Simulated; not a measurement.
The cell below belongs to a search over invented structures; it isn't taken from experiment.

Input and command of a plane-wave DFT calculation:

```yaml
crystal:
  lattice:
    - [0.0280518751, -0.0207360518, -3.3285789914]
    - [5.5093755998, -4.353450817, -0.0729148615]
    - [-11.0030214407, -8.6867959997, 0.0389613105]
  atoms:
    - { symbol: Co, position: [0.552380208, 0.4737081226, 0.7226928624] }
    - { symbol: Co, position: [0.4859566721, 0.5022057342, 0.2519552645] }
    - { symbol: Br, position: [0.4759633759, 0.7856680878, 0.9020061472] }
    - { symbol: Br, position: [0.5072034769, 0.751803551, 0.382895027] }
    - { symbol: Br, position: [-0.0031679331, 0.3520424995, 0.8308863867] }
    - { symbol: Br, position: [-0.0328508979, 0.3628603454, 0.3324969484] }
    - { symbol: Br, position: [-0.012981996, 0.6438665887, 0.6760597114] }
    - { symbol: Br, position: [0.0095875868, 0.6592297521, 0.1705856402] }
    - { symbol: Br, position: [0.5195806826, 0.2438200108, 0.6127811915] }
    - { symbol: Br, position: [0.4983288247, 0.2247953079, 0.1176408206] }
basis:
  ecutwfc: 420
kpoints:
  mp_grid: { grid: [6, 4, 2] }
hamiltonian:
  xc: pbe
scf:
  occupations: { method: gaussian, width: 0.2 }
  lower_state_search: "off"
output:
  forces: true
  stress: true
  eigenvalues: true
relax:
  adjacent_minimum: "off"
  f_tol: 0.025
  max_steps: 60
  cell: { stress_tol: 0.25 }
```

```bash
dft run input.yaml --threads 1 --pin off --max-ram 2560MiB --backend cpu --events-out ev --progress --plain --runs-dir out
```

Processor: Intel(R) Xeon(R) 6975P-C (Granite Rapids), 1 thread, on a host shared with other jobs.

Task: Estimate time, memory and problem size.

Result: About 2.1 min, peak memory 0.78 GiB. It solves 55 bands at 28 k points (after reduction by symmetry) with about 6155 plane waves (on the last cell), in 52 SCF iterations over 6 ionic steps.
